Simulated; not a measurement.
Theory: DFT PBE, scalar-relativistic, plane waves, PAW. Cutoff 420 eV, Γ-centred meshes of about 0.25 Å⁻¹ or finer for metals and 0.3 Å⁻¹ for insulators (2π included), Gaussian smearing. No spin polarisation.

A search over trial structures of Si3As2 gave this relaxed cell.

```yaml
crystal:
  lattice:
    - [3.74212, 0.00000, 0.00000]
    - [-1.87106, 3.24077, 0.00000]
    - [0.00000, 0.00000, 20.40304]
  atoms:
    - { symbol: Si, position: [0.33333, 0.66667, 0.52057] }
    - { symbol: Si, position: [0.66667, 0.33333, 0.47943] }
    - { symbol: Si, position: [0.66667, 0.33333, 0.36419] }
    - { symbol: Si, position: [0.33333, 0.66667, 0.63581] }
    - { symbol: Si, position: [0.00000, 0.00000, 0.05728] }
    - { symbol: Si, position: [0.00000, 0.00000, 0.94272] }
    - { symbol: As, position: [0.00000, 0.00000, 0.68887] }
    - { symbol: As, position: [0.00000, 0.00000, 0.31113] }
    - { symbol: As, position: [0.33333, 0.66667, 0.11009] }
    - { symbol: As, position: [0.66667, 0.33333, 0.88991] }
```

Question: Is it a true minimum?

Answer: As far as tested, yes. The phonons at Γ show no imaginary mode. After random moves of the atoms it relaxes back. Other q points weren't tested. The optical modes at Γ run from 7 to 515 cm⁻¹ without the long-range field that lifts LO modes in polar insulators. Around Si on its first site lie 4 Si at 2.32–2.35 Å; Si on its second site has 1 Si at 2.35 Å and 3 As at 2.42 Å; Si on its third site has 1 Si at 2.34 Å and 3 As at 2.41 Å; As on its first site has 3 Si at 2.42 Å; 1 more site not described.

No dispersion correction is applied, so the spacing and binding between layers, chains or molecules are poorly described.

Wall times, where recorded: PBE cell relaxation (10 atoms), 87 s on one thread; PBE phonon run, 17 min on 3 threads. They ran on Intel Xeon Platinum 8259CL (Skylake/Cascade Lake). Launch command of the longer: `dft run input.yaml --threads 3 --pin off --max-ram 7680MiB --backend cpu --events-out ev --progress --plain --runs-dir out`. Each time covers all that its run computed. The hosts were shared, so the times are rough. The program was a development build.
